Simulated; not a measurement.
Sc₂Al: computed properties

All numbers below come from DFT PBE, scalar-relativistic, plane waves, PAW.

Settings: cutoff 420 eV, Γ-centred mesh 20×20×20 on the computed 3-atom cell, Gaussian smearing of 0.10 eV; no spin polarisation.

The structure is relaxed at this level of theory with its symmetry kept, and needn't be the ground state of this composition.

```
CELL_PARAMETERS angstrom
-1.58473 1.58473 6.36602
1.58473 -1.58473 6.36602
1.58473 1.58473 -6.36602
ATOMIC_POSITIONS crystal
Sc 0.34570 0.34570 0.00000
Sc 0.65430 0.65430 0.00000
Al 0.00000 0.00000 0.00000
```

(1) Formation energy from the elements' standard states (uncorrected)?

(2) Kohn–Sham band gap?

(3) Density of states at the Fermi level?

(4) Orbital (Löwdin) character within 0.5 eV of the Fermi level?

Results:

(1) -0.307 eV/atom.

(2) none (metal).

(3) 2.9 states/eV per cell.

(4) Sc 3d 81 %, Al 3p 11 %.

The cell was found from a structure generator's guess, not taken from experiment. Löwdin shares on free-atom orbitals overweight diffuse shells.

Wall-clock times with 3 atoms in the input, where recorded: PBE single point, 88 s; PBE cell relaxation, 2.1 min. They ran on one thread of Intel Xeon Platinum 8488C (Sapphire Rapids). Each time covers all that its run computed. The hosts were shared with other jobs. The program was a development build.
